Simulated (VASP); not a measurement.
# Ir₁₂O: nudged elastic band

Ir₁₂O, slab, 13 atoms in the cell. PBE, nudged elastic band; PAW potentials Ir, O (PBE set).

Path: O hops from a fcc site to the next hcp site of Ir(111); Moving images: 3.

## Input

INCAR.step1:
```
ALGO     = Normal         # electronic algorithm
EDIFF    = 1E-5           # SCF threshold, eV
EDIFFG   = -0.02          # ionic threshold
ENCUT    = 600            # plane-wave cutoff, eV
IBRION   = 2              # ionic algorithm
ISIF     = 2              # what is computed and relaxed
ISMEAR   = 1              # smearing method
KPAR     = 3            
LASPH    = T              # aspherical terms in the spheres
LCHARG   = F              # write CHGCAR
LREAL    = F              # projectors in reciprocal space
LWAVE    = F              # write WAVECAR
NELM     = 100            # most SCF steps
NSW      = 100            # ionic steps
POTIM    = 0.5            # step
PREC     = Normal         # precision mode
SIGMA    = 0.1            # smearing width, eV
```

INCAR.step3, as INCAR.step1 but for:
```
- EDIFFG = -0.02
- IBRION = 2
- ISIF = 2
- KPAR = 3
- POTIM = 0.5
+ EDIFFG = -0.05
+ IBRION = 1
+ IMAGES = 3
+ KPAR = 2
+ POTIM = 0.3
+ SPRING = -5
```

KPOINTS:
```
Automatic mesh
0
Gamma
  5 5 1
  0 0 0
```

00/POSCAR:
```
Ir12O
1.0
    5.4181350002      0.0000000000      0.0000000000
    2.7090675001      4.6922425513      0.0000000000
    0.0000000000      0.0000000000     19.5938887026
Ir O
12 1
Selective dynamics
Direct
    0.1666666667      0.1666666667      0.3062179280  F F F
    0.6666666667      0.1666666667      0.3062179280  F F F
    0.1666666667      0.6666666667      0.3062179280  F F F
    0.6666666667      0.6666666667      0.3062179280  F F F
    0.8331103492      0.3334448253      0.4172387516  T T T
    0.3334448253      0.3334448253      0.4172387516  T T T
    0.8333333333      0.8333333333      0.4204916433  T T T
    0.3334448253      0.8331103492      0.4172387516  T T T
    0.9989078031      0.9989078031      0.5322278747  T T T
    0.5021843938      0.9989078031      0.5322278747  T T T
    0.9989078031      0.5021843938      0.5322278747  T T T
    0.5000000000      0.5000000000      0.5288071031  T T T
    0.1666666667      0.1666666667      0.6014859701  T T T
```

01/POSCAR:
```
Ir12O
1.0
    5.4181350002      0.0000000000      0.0000000000
    2.7090675001      4.6922425513      0.0000000000
    0.0000000000      0.0000000000     19.5938887026
Ir O
12 1
Selective dynamics
Direct
    0.1666666667      0.1666666667      0.3062179280  F F F
    0.6666666667      0.1666666667      0.3062179280  F F F
    0.1666666667      0.6666666667      0.3062179280  F F F
    0.6666666667      0.6666666667      0.3062179280  F F F
    0.8331152923      0.3334422588      0.4167206280  T T T
    0.3334213877      0.3335075174      0.4174676156  T T T
    0.8333663776      0.8333136154      0.4198700105  T T T
    0.3334214076      0.8330710985      0.4174676088  T T T
    0.9987601250      0.9962049646      0.5316704318  T T T
    0.5017243951      0.9991395055      0.5311300976  T T T
    0.9987601793      0.5050347935      0.5316704564  T T T
    0.4991062021      0.5004453299      0.5298316593  T T T
    0.0834075608      0.2082996555      0.6028309808  T T T
```

02/POSCAR:
```
Ir12O
1.0
    5.4181350002      0.0000000000      0.0000000000
    2.7090675001      4.6922425513      0.0000000000
    0.0000000000      0.0000000000     19.5938887026
Ir O
12 1
Selective dynamics
Direct
    0.1666666667      0.1666666667      0.3062179280  F F F
    0.6666666667      0.1666666667      0.3062179280  F F F
    0.1666666667      0.6666666667      0.3062179280  F F F
    0.6666666667      0.6666666667      0.3062179280  F F F
    0.8331698740      0.3334151332      0.4162410754  T T T
    0.3333832471      0.3335539181      0.4177074059  T T T
    0.8334419318      0.8332747703      0.4192997191  T T T
    0.3333832761      0.8330628388      0.4177073976  T T T
    1.0003204206      0.9939587122      0.5314796304  T T T
    0.5011133786      0.9994453631      0.5301186322  T T T
    1.0003204404      0.5057207072      0.5314796728  T T T
    0.4982662339      0.5008647909      0.5308187822  T T T
   -0.0001898640      0.2500994757      0.6032819089  T T T
```

03/POSCAR:
```
Ir12O
1.0
    5.4181350002      0.0000000000      0.0000000000
    2.7090675001      4.6922425513      0.0000000000
    0.0000000000      0.0000000000     19.5938887026
Ir O
12 1
Selective dynamics
Direct
    0.1666666667      0.1666666667      0.3062179280  F F F
    0.6666666667      0.1666666667      0.3062179280  F F F
    0.1666666667      0.6666666667      0.3062179280  F F F
    0.6666666667      0.6666666667      0.3062179280  F F F
    0.8332562145      0.3333720144      0.4157913618  T T T
    0.3332816181      0.3336377756      0.4179707473  T T T
    0.8335892944      0.8332016619      0.4187790966  T T T
    0.3332816446      0.8330806086      0.4179707410  T T T
    1.0019037763      0.9940891484      0.5319729514  T T T
    0.5005743215      0.9997143366      0.5291065124  T T T
    1.0019037425      0.5040069772      0.5319729827  T T T
    0.4973555456      0.5013205992      0.5318018970  T T T
   -0.0836673416      0.2918376467      0.6022185330  T T T
```

04/POSCAR:
```
Ir12O
1.0
    5.4181350002      0.0000000000      0.0000000000
    2.7090675001      4.6922425513      0.0000000000
    0.0000000000      0.0000000000     19.5938887026
Ir O
12 1
Selective dynamics
Direct
    0.1666666667      0.1666666667      0.3062179280  F F F
    0.6666666667      0.1666666667      0.3062179280  F F F
    0.1666666667      0.6666666667      0.3062179280  F F F
    0.6666666667      0.6666666667      0.3062179280  F F F
    0.8333333333      0.3333333333      0.4153577113  T T T
    0.3331177454      0.3337645091      0.4182624546  T T T
    0.8337645091      0.8331177454      0.4182624546  T T T
    0.3331177454      0.8331177454      0.4182624546  T T T
    1.0017322311      0.9965355377      0.5328621388  T T T
    0.5000000000      1.0000000000      0.5280545858  T T T
    1.0017322311      0.5017322311      0.5328621388  T T T
    0.4965355377      0.5017322311      0.5328621388  T T T
   -0.1666666667      0.3333333333      0.6002107481  T T T
```

POSCAR.step1:
```
Ir12O
1.0
    5.4181350002      0.0000000000      0.0000000000
    2.7090675001      4.6922425513      0.0000000000
    0.0000000000      0.0000000000     19.5938887026
Ir O
12 1
Selective dynamics
Direct
    0.1666666667      0.1666666667      0.3062179280  F F F
    0.6666666667      0.1666666667      0.3062179280  F F F
    0.1666666667      0.6666666667      0.3062179280  F F F
    0.6666666667      0.6666666667      0.3062179280  F F F
   -0.1666666667      0.3333333333      0.4191074307  T T T
    0.3333333333      0.3333333333      0.4191074307  T T T
   -0.1666666667      0.8333333333      0.4191074307  T T T
    0.3333333333      0.8333333333      0.4191074307  T T T
    0.0000000000      0.0000000000      0.5319969334  T T T
    0.5000000000      0.0000000000      0.5319969334  T T T
    0.0000000000      0.5000000000      0.5319969334  T T T
    0.5000000000      0.5000000000      0.5319969334  T T T
    0.1666666667      0.1666666667      0.6011987053  T T T
```

POSCAR.step2:
```
Ir12O
1.0
    5.4181350002      0.0000000000      0.0000000000
    2.7090675001      4.6922425513      0.0000000000
    0.0000000000      0.0000000000     19.5938887026
Ir O
12 1
Selective dynamics
Direct
    0.1666666667      0.1666666667      0.3062179280  F F F
    0.6666666667      0.1666666667      0.3062179280  F F F
    0.1666666667      0.6666666667      0.3062179280  F F F
    0.6666666667      0.6666666667      0.3062179280  F F F
   -0.1666666667      0.3333333333      0.4191074307  T T T
    0.3333333333      0.3333333333      0.4191074307  T T T
   -0.1666666667      0.8333333333      0.4191074307  T T T
    0.3333333333      0.8333333333      0.4191074307  T T T
    0.0000000000      0.0000000000      0.5319969334  T T T
    0.5000000000      0.0000000000      0.5319969334  T T T
    0.0000000000      0.5000000000      0.5319969334  T T T
    0.5000000000      0.5000000000      0.5319969334  T T T
   -0.1666666667      0.3333333333      0.6011987053  T T T
```

Commands (each step's output is kept before the next begins):
```
cat potpaw_PBE.64/Ir/POTCAR potpaw_PBE.64/O/POTCAR > POTCAR
cp INCAR.step1 INCAR
cp POSCAR.step1 POSCAR
mpirun -np 6 vasp_std > vasp.out
cp POSCAR.step2 POSCAR
mpirun -np 6 vasp_std > vasp.out
# 00 and 04 hold the relaxed ends; the images between are interpolated (pair-distance (IDPP))
cp INCAR.step3 INCAR
mpirun -np 6 vasp_std > vasp.out
```

## Result

- Barrier (eV): 0.454
- Barrier of the reverse step (eV): 0.307
- Energy of the second end over the first (eV): 0.147
- Top of the path (share of its length): 0.51
- Length of the path (Å): 2.00
- Steps of the band: 14
- Ionic steps, all stages: 40
- Electronic steps, all stages: 594

Energy along the relaxed band:

| Image | Distance along the path (Å) | Energy above the first end (eV) | Slope along the path (eV/Å) | Largest force across the path (eV/Å) |
|---|---|---|---|---|
| 0 | 0.000 | 0.000 | relaxed end |  |
| 1 | 0.476 | 0.264 | 0.890 | 0.028 |
| 2 | 0.967 | 0.451 | 0.103 | 0.036 |
| 3 | 1.469 | 0.298 | -0.716 | 0.024 |
| 4 | 2.001 | 0.147 | relaxed end |  |

The slab is face-centred cubic Ir(111), in-plane cell 5.42 × 5.42 Å, with 5 × 5 k points.

Limits: the slab is thin and the surface cell small, so the value carries both errors.

VASP 6.6.1 took 2639 s on 6 cores (Intel Xeon 6975P-C (Granite Rapids)), a shared host.
